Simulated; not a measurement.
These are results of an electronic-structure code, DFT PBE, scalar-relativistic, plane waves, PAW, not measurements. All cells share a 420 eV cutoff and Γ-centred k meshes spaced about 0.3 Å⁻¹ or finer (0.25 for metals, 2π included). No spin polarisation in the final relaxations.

Each of these unrelaxed guesses is relaxed in cell and atoms within its symmetry. A guess keeps its type if space group and coordination stay and the shape of the cell changes little (axis ratios within about 15 %, angles within 6°); the volume may change.

1. LiZr4N3

```
Li Zr N
1.0
     3.47580    0.00000    0.00000
    -1.73790    3.01013    0.00000
     0.00000    0.00000    9.06299
Li Zr N
1 4 3
Direct
  0.00000 0.00000 0.00000
  0.33333 0.66667 0.85982
  0.33333 0.66667 0.37591
  0.66667 0.33333 0.14018
  0.66667 0.33333 0.62409
  0.00000 0.00000 0.50000
  0.00000 0.00000 0.26041
  0.00000 0.00000 0.73959
```

2. Si7P

```
Si P
1.0
     5.42000    0.00000    0.00000
     0.00000    5.42000    0.00000
     0.00000    0.00000    5.42000
Si P
7 1
Direct
  0.00000 0.50000 0.50000
  0.75000 0.75000 0.25000
  0.50000 0.00000 0.50000
  0.75000 0.25000 0.75000
  0.50000 0.50000 0.00000
  0.25000 0.75000 0.75000
  0.25000 0.25000 0.25000
  0.00000 0.00000 0.00000
```

Task: Which keep their type?

Result: Guess 2 keeps its type.

| guess | kept | start group | end group | V start (Å³/atom) | V end | b/a and c/a, end over start | nearest neighbours start | nearest neighbours end |
| --- | --- | --- | --- | --- | --- | --- | --- | --- |
| 1 | no | P-3m1 | P-3m1 | 11.9 | 15.0 | 1.00, 1.58 | Li 8, N 8, Zr 6 | Li 12, N 6, Zr 3/6 |
| 2 | yes | P-43m | P-43m | 19.9 | 20.0 | 1.00, 1.00 | P 4, Si 4 | P 4, Si 4 |

Neighbours count within 15 % of an atom's shortest distance; end groups are read at 0.02 Å (0.05 Å in metals).

A magnetic state wasn't ruled out in cells without spin, among them Si7P P-43m. With atoms moved at random, LiZr4N3 P-3m1 and Si7P P-43m came back.

In counts of neighbours, a slash parts the counts of unlike sites.

Timing: 4 of the runs behind this (PBE cell relaxation; inputs of 8 atoms) took 3.9 to 63 s of wall time each, on one thread of Intel Xeon 6975P-C (Granite Rapids) or Intel Xeon Platinum 8488C (Sapphire Rapids). Launch command: `dft run input.yaml --threads 1 --pin off --max-ram 2560MiB --backend cpu --events-out ev --progress --plain --runs-dir out`. The hosts were shared with other jobs. The program was a development build.
